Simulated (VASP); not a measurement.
# Si (Fd-3m) in VASP: a series of runs, part 2 of 2

VASP 6.6.1.

## (3) Relaxation of cell and atoms, PBEsol

This run uses another cell than the first one, of 20.08 Å³/atom, 1.005 times its volume.

INCAR

```
PREC = Accurate ; ENCUT = 600
EDIFF = 1E-7 ; ISMEAR = 0
SIGMA = 0.03 ; LREAL = F
LASPH = T ; NELM = 80
ALGO = Normal ; ISIF = 3
LWAVE = F ; LCHARG = F
GGA = PS ; IBRION = 2
NSW = 90 ; EDIFFG = -0.005
```

KPOINTS

```
regular mesh
0
Gamma
  12 12 12
```

POSCAR

```
Si                                      
1.0
    0.0000000000      2.7178434715      2.7178434715
    2.7178434715      0.0000000000      2.7178434715
    2.7178434715      2.7178434715      0.0000000000
  Si            
     2
Direct
     0.0000000000000000    0.0000000000000000    0.0000000000000000
     0.2500000000000000    0.2500000000000000    0.2500000000000000
```

Potentials or basis: VASP PAW PBE potentials, release 64 (Si).

Launch:

```bash
$ cat potpaw_PBE.64/Si/POTCAR > POTCAR
$ mpirun -np 1 vasp_std > vasp.out
```

OUTCAR:

```text
PREC = Accurate
   ENCUT = 600
   EDIFF = 1E-7
   ISMEAR = 0
   LREAL = F
   LASPH = T
   NELM = 80
   ISIF = 3
   GGA = PS
   IBRION = 2
   NSW = 90
   EDIFFG = -0.005

 ion  position               nearest neighbor table
   1  0.000  0.000  0.000-   2 2.35   2 2.35   2 2.35   2 2.35
   2  0.250  0.250  0.250-   1 2.35   1 2.35   1 2.35   1 2.35

  LATTYP: Found a face centered cubic cell.
 ALAT       =     5.4356869430

  Lattice vectors:

 A1 = (   0.0000000000,   2.7178434715,   2.7178434715)
 A2 = (   2.7178434715,   0.0000000000,   2.7178434715)
 A3 = (   2.7178434715,   2.7178434715,   0.0000000000)

Analysis of symmetry for initial positions (statically):
=====================================================================
 Subroutine PRICEL returns:
 Original cell was already a primitive cell.

 Routine SETGRP: Setting up the symmetry group for a
 face centered cubic supercell.

 Subroutine GETGRP returns: Found 48 space group operations
 (whereof 24 operations were pure point group operations)
 out of a pool of 48 trial point group operations.

The static configuration has the point symmetry T_d .
 The point group associated with its full space group is O_h .

Analysis of symmetry for dynamics (positions and initial velocities):
=====================================================================
 Subroutine PRICEL returns:
 Original cell was already a primitive cell.

 Routine SETGRP: Setting up the symmetry group for a
 face centered cubic supercell.

 Subroutine GETGRP returns: Found 48 space group operations
 (whereof 24 operations were pure point group operations)
 out of a pool of 48 trial point group operations.

The dynamic configuration has the point symmetry T_d .
 The point group associated with its full space group is O_h .

 Subroutine INISYM returns: Found 48 space group operations
 (whereof 24 operations are pure point group operations),
 and found     1 'primitive' translations

----------------------------------------------------------------------------------------

                                     Primitive cell

  volume of cell :      40.1516

  direct lattice vectors                    reciprocal lattice vectors
     0.000000000  2.717843472  2.717843472    -0.183969388  0.183969388  0.183969388
     2.717843472  0.000000000  2.717843472     0.183969388 -0.183969388  0.183969388
     2.717843472  2.717843472  0.000000000     0.183969388  0.183969388 -0.183969388

  length of vectors
     3.843611098  3.843611098  3.843611098     0.318644327  0.318644327  0.318644327

  position of ions in fractional coordinates (direct lattice)
     0.000000000  0.000000000  0.000000000
     0.250000000  0.250000000  0.250000000

  ion indices of the primitive-cell ions
   primitive index   ion index
                 1           1
                 2           2

----------------------------------------------------------------------------------------

 KPOINTS: regular mesh

Automatic generation of k-mesh.
 Grid dimensions read from file:
 generate k-points for:   12   12   12

 Generating k-lattice:

  Cartesian coordinates                     Fractional coordinates (reciprocal lattice)
    -0.015330782  0.015330782  0.015330782     0.083333333  0.000000000  0.000000000
     0.015330782 -0.015330782  0.015330782     0.000000000  0.083333333  0.000000000
     0.015330782  0.015330782 -0.015330782     0.000000000  0.000000000  0.083333333

  Length of vectors
     0.026553694  0.026553694  0.026553694

  Shift w.r.t. Gamma in fractional coordinates (k-lattice)
     0.000000000  0.000000000  0.000000000

 Subroutine IBZKPT returns following result:
 ===========================================

 Found     72 irreducible k-points:

 Following reciprocal coordinates:
            Coordinates               Weight
  0.000000  0.000000  0.000000      1.000000
  0.083333  0.000000  0.000000      8.000000
  0.166667  0.000000  0.000000      8.000000
  0.250000  0.000000  0.000000      8.000000
  0.333333  0.000000  0.000000      8.000000
  0.416667  0.000000  0.000000      8.000000
[... 16 lines left out ...]
  0.500000  0.166667  0.000000     24.000000
 -0.416667  0.166667  0.000000     24.000000
 [... further k-points ...]
   k-points           NKPTS =     72   k-points in BZ     NKDIM =     72   number of bands    NBANDS=      8
   number of dos      NEDOS =    301   number of ions     NIONS =      2
   total plane-waves  NPLWV =  32768
   dimension x,y,z NGX =    32 NGY =   32 NGZ =   32
   dimension x,y,z NGXF=    64 NGYF=   64 NGZF=   64
   ions per type =               2
   NGX,Y,Z   is equivalent  to a cutoff of  13.84, 13.84, 13.84 a.u.
   NGXF,Y,Z  is equivalent  to a cutoff of  27.68, 27.68, 27.68 a.u.
 SYSTEM =  unknown system
   PREC   = accura    normal or accurate (medium, high low for compatibility)
   ISTART =      0    job   : 0-new  1-cont  2-samecut
   ICHARG =      2    charge: 1-file 2-atom 10-const
   ISPIN  =      1    spin polarized calculation?
   LNONCOLLINEAR =      F non collinear calculations
   LSORBIT =      F    spin-orbit coupling
   LASPH  =      T    aspherical Exc in radial PAW
   ENCUT  =  600.0 eV  44.10 Ry    6.64 a.u.   7.68  7.68  7.68*2*pi/ulx,y,z
   NELM   =     80;   NELMIN=  2; NELMDL= -5     # of ELM steps
   EDIFF  = 0.1E-06   stopping-criterion for ELM
   LREAL  =      F    real-space projection
   EDIFFG = -.5E-02   stopping-criterion for IOM
   NSW    =     90    number of steps for IOM
   IBRION =      2    ionic relax: 0-MD 1-quasi-New 2-CG
   NFREE  =      1    steps in history (QN), initial steepest desc. (CG)
   ISIF   =      3    stress and relaxation
   ISYM   =      2    0-nonsym 1-usesym 2-fastsym
   POTIM  = 0.5000    time-step for ionic-motion
   TEBEG  =    0.0;   TEEND  =   0.0 temperature during run
   PSTRESS=    0.0 pullay stress
   NELECT =       8.0000    total number of electrons
   NUPDOWN=      -1.0000    fix difference up-down
   EMIN   =  10.00;   EMAX   =-10.00  energy-range for DOS
   EFERMI =   0.00;   METHOD = LEGACY
   ISMEAR =     0;   SIGMA  =   0.03  broadening in eV -4-tet -1-fermi 0-gaus
   EFERMI_NEDOS =   21; number of points for ismear=-14 and -15
   IALGO  =     38    algorithm
   IMIX   =      4    mixing-type and parameters
     AMIX     =   0.40;   BMIX     =  1.00
     AMIX_MAG =   1.60;   BMIX_MAG =  1.00
  volume/ion in A,a.u.               =      20.08       135.48
  Fermi-wavevector in a.u.,A,eV,Ry     =   0.956174  1.806907 12.439388  0.914269
  Thomas-Fermi vector in A             =   2.085079
   LORBIT       =      0    0 simple, 1 ext, 2 COOP (PROOUT), +10 PAW based schemes
   GGA     = PS    functional components
   LHFCALC =     F    Hartree Fock is set to
   AEXX    =    0.0000 exact exchange contribution
   IVDW    =     0    specifies the selected vdW correction
   LEPSILON=     F    determine dielectric tensor
   LRPA    =     F    only Hartree local field effects (RPA)
 conjugate gradient relaxation of ions
 non-spin polarized calculation
 Gauss-broadening in eV      SIGMA  =   0.03
  energy-cutoff  :      600.00
  volume of cell :       40.15
 maximum number of plane-waves:      1363
   NGX = 15   NGY = 15   NGZ = 15

 number of electron       7.9999999 magnetization

 Free energy of the ion-electron system (eV)
  ---------------------------------------------------
  ext. energy  EPLUGINS =         0.00000000
  ---------------------------------------------------
  free energy    TOTEN  =       -11.49321323 eV

  energy without entropy =      -11.49321323  energy(sigma->0) =      -11.49321323

 E-fermi :   5.9293     XC(G=0):  -9.5431

 val. band max:        5.7619934763   @ k =   0.0000   0.0000   0.0000
 cond. band min:       6.2234677598   @ k =   0.4167   0.4167   0.0000
 fundamental gap:      0.4614742836
 Fermi energy:         5.9293160655

 k-point     1 :       0.0000    0.0000    0.0000
  band No.  band energies     occupation
      1      -6.2093      2.00000
      2       5.7620      2.00000
      3       5.7620      2.00000
      4       5.7620      2.00000
      5       8.2783      0.00000
      6       8.2783      0.00000
      7       8.2783      0.00000
      8       9.0549      0.00000
[... 243 lines left out ...]
 k-point    24 :      -0.4167    0.1667    0.0000
  band No.  band energies     occupation
      1      -3.5933      2.00000
      2      -1.0283      2.00000
      3       2.7437      2.00000
      4       4.1625      2.00000
      5       7.8610      0.00000
      6       9.7537      0.00000
      7      10.0967      0.00000
      8      13.6452      0.00000

 [... further k-points ...]
[... 5 lines left out ...]
  --------------------------------------------------------------------------------------
  -------------------------------------------------------------------------------------
  Total        0.0012371      0.0012371      0.0012371      0.0000000      0.0000000      0.0000000
  in kB        0.0493640      0.0493640      0.0493640      0.0000000      0.0000000      0.0000000
  external PRESSURE =       0.0493640 kB  Pullay stress =       0.0000000 kB

 VOLUME and BASIS-vectors are now :
 -----------------------------------------------------------------------------
  energy-cutoff  :      600.00
  volume of cell :       40.15
      direct lattice vectors                 reciprocal lattice vectors
     0.000000000  2.717843472  2.717843472    -0.183969388  0.183969388  0.183969388
     2.717843472  0.000000000  2.717843472     0.183969388 -0.183969388  0.183969388
     2.717843472  2.717843472  0.000000000     0.183969388  0.183969388 -0.183969388

 POSITION                                       TOTAL-FORCE (eV/Angst)
 -----------------------------------------------------------------------------------
      0.00000      0.00000      0.00000        -0.000000      0.000000     -0.000000
      1.35892      1.35892      1.35892         0.000000     -0.000000      0.000000
 -----------------------------------------------------------------------------------
    total drift:                               -0.000000     -0.000000      0.000000

  FREE ENERGIE OF THE ION-ELECTRON SYSTEM (eV)
  ---------------------------------------------------
  free  energy   TOTEN  =       -11.4932132283 eV

  energy  without entropy=      -11.4932132283  energy(sigma->0) =      -11.49321323

 reached required accuracy - stopping structural energy minimisation
```

OSZICAR:

```text
N       E                     dE             d eps       ncg     rms          rms(c)
DAV:   1     0.880519732670E+01    0.88052E+01   -0.36656E+03  1152   0.885E+02
DAV:   2    -0.114039354810E+02   -0.20209E+02   -0.19620E+02  1688   0.885E+01
DAV:   3    -0.117134230844E+02   -0.30949E+00   -0.30949E+00  1480   0.133E+01
DAV:   4    -0.117147424198E+02   -0.13193E-02   -0.13193E-02  1848   0.944E-01
DAV:   5    -0.117147440583E+02   -0.16385E-05   -0.16385E-05  1528   0.273E-02    0.495E+00
DAV:   6    -0.115621581516E+02    0.15259E+00   -0.96845E-02  1448   0.158E+00    0.296E+00
DAV:   7    -0.114927035303E+02    0.69455E-01   -0.16921E-01  1416   0.218E+00    0.188E-01
DAV:   8    -0.114931505173E+02   -0.44699E-03   -0.43261E-03  1440   0.503E-01    0.719E-02
DAV:   9    -0.114932027778E+02   -0.52260E-04   -0.76564E-05  1680   0.735E-02    0.510E-02
DAV:  10    -0.114932134979E+02   -0.10720E-04   -0.10981E-05  1416   0.245E-02    0.973E-03
DAV:  11    -0.114932132225E+02    0.27537E-06   -0.22249E-07  1712   0.328E-03    0.169E-03
DAV:  12    -0.114932132283E+02   -0.57427E-08   -0.12656E-07  1304   0.288E-03
   1 F= -.11493213E+02 E0= -.11493213E+02  d E =-.114932E+02
```

CONTCAR:

```text
Si
   1.00000000000000
     0.0000000000000000    2.7178434715000002    2.7178434715000002
     2.7178434715000002    0.0000000000000000    2.7178434715000002
     2.7178434715000002    2.7178434715000002    0.0000000000000000
  Si
     2
Direct
     0.0000000000000000    0.0000000000000000    0.0000000000000000
     0.2500000000000000    0.2500000000000000    0.2500000000000000

  0.00000000E+00  0.00000000E+00  0.00000000E+00
  0.00000000E+00  0.00000000E+00  0.00000000E+00
```

It took 13 s on 1 thread of Intel Xeon Platinum 8559C (Emerald Rapids), shared host; peak memory 0.17 GiB.

What came out:

```yaml
Free_energy: -11.4932 eV
Pressure_after_relaxing: 0.0 GPa
Band_gap_on_the_k_mesh: 0.46 eV, indirect (least direct gap 2.52 eV)
```

Final structure:
```
Si
1.0
     0.00000    2.71784    2.71784
     2.71784    0.00000    2.71784
     2.71784    2.71784    0.00000
Si
2
Direct
  0.00000 0.00000 0.00000
  0.25000 0.25000 0.25000
```

Levels at points of the mesh, in eV from the valence-band top:
```csv
k point,band 1,band 2,band 3,band 4,band 5,band 6,band 7,band 8
"(0.00, 0.00, 0.00)",-11.97,0.00,0.00,0.00,2.52,2.52,2.52,3.29
"(0.50, 0.00, 0.00)",-9.63,-7.00,-1.20,-1.20,1.46,3.27,3.27,7.51
"(0.50, 0.50, 0.00)",-7.82,-7.82,-2.87,-2.87,0.59,0.59,10.04,10.04
```

Caveat: the relaxation stopped at its first step, so nothing moved; the PAW data sets were made with another functional, which shifts forces and pressure a little. Expect the measured gap to be larger: semilocal functionals such as PBEsol lack the derivative discontinuity.
